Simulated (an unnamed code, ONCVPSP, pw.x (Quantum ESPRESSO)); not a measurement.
# From atom to crystal: ONCV potential for N (Z = 7)

- Element: N
- Generator: ONCVPSP 4.0.1
- Type: optimised norm-conserving Vanderbilt (ONCV)
- Functional: LDA (Perdew-Wang 92)
- Relativity: scalar-relativistic
- Frozen core: [He]
- Valence charge: 5
- Reference configuration: 2s2 2p3
- Partial waves: 2s: rc 1.05 bohr, ncon 3, nbas 6, qcut 7 1/bohr, 2 projectors, debl 3.2 Ha; 2p: rc 2.35 bohr, ncon 4, nbas 8, qcut 5.4 1/bohr, 2 projectors, debl 3.8 Ha; d scattering state at 0.03 Ha: rc 1.95 bohr, ncon 5, nbas 8, qcut 4.7 1/bohr, 1 projector
- Local potential: polynomial inside 0.65 bohr (lpopt 5, dvloc0 0 Ha)
- Core correction: none

Crystal test: bcc N in pw.x 7.5, no spin, 18³ k-points, Fermi–Dirac smearing 0.01 Ry, cutoffs 170/680 Ry. The reference is all-electron LAPW (unnamed code) with the same functional, mesh and smearing; V0 and B0 come from Birch–Murnaghan fits to the pressures at five volumes. Errors are pseudo minus all-electron; Δ is the rms difference of the E(V) curves that follow from these fits, minima aligned, over ±6 % about the mean V0. Mesh and smearing are coarse, so the numbers serve the comparison and aren't converged zero-temperature values; the lattice is a test structure that the element need not adopt. Spin polarisation is left out.

| V (Å³/atom) | P all-electron (GPa) | P pseudo (GPa) |
| --- | --- | --- |
| 6.367 | 12.97 | -26.49 |
| 6.534 | 6.03 | -30.19 |
| 6.702 | -0.11 | -33.67 |
| 6.870 | -5.52 | -36.84 |
| 7.037 | -10.30 | -39.70 |

All-electron: a0 = 2.375 Å (V0 = 6.70 Å³/atom), B0 = 230.7 GPa.

Pseudopotential: mean pressure error (GPa): -33.99. The pressure does not cross zero within the volumes sampled, so no fit is given. The largest radius (2.35 bohr) exceeds half the bond length (1.94 bohr), so the spheres overlap, which is one possible source of error among others. This is a poor potential for the solid. Atomic configuration tests: 2 of 4 tests not solved or not reliable.

**Question.** At the middle volume, how do free energy and pressure move when the wave cutoff is lowered (ecutrho kept at four times it)?

**Answer.**

| cutoff (Ry) | shift of F (meV/atom) | shift of P (GPa) |
| --- | --- | --- |
| 76 | +302.3 | +2.16 |
| 102 | +62.7 | -5.75 |
| 136 | +11.3 | -0.38 |

The run at the middle volume (195 k-points, 7 iterations) took about 41 s on one core of a shared host (Intel(R) Xeon(R) Processor @ 2.60GHz, 24 threads, 32 GiB, load 6).
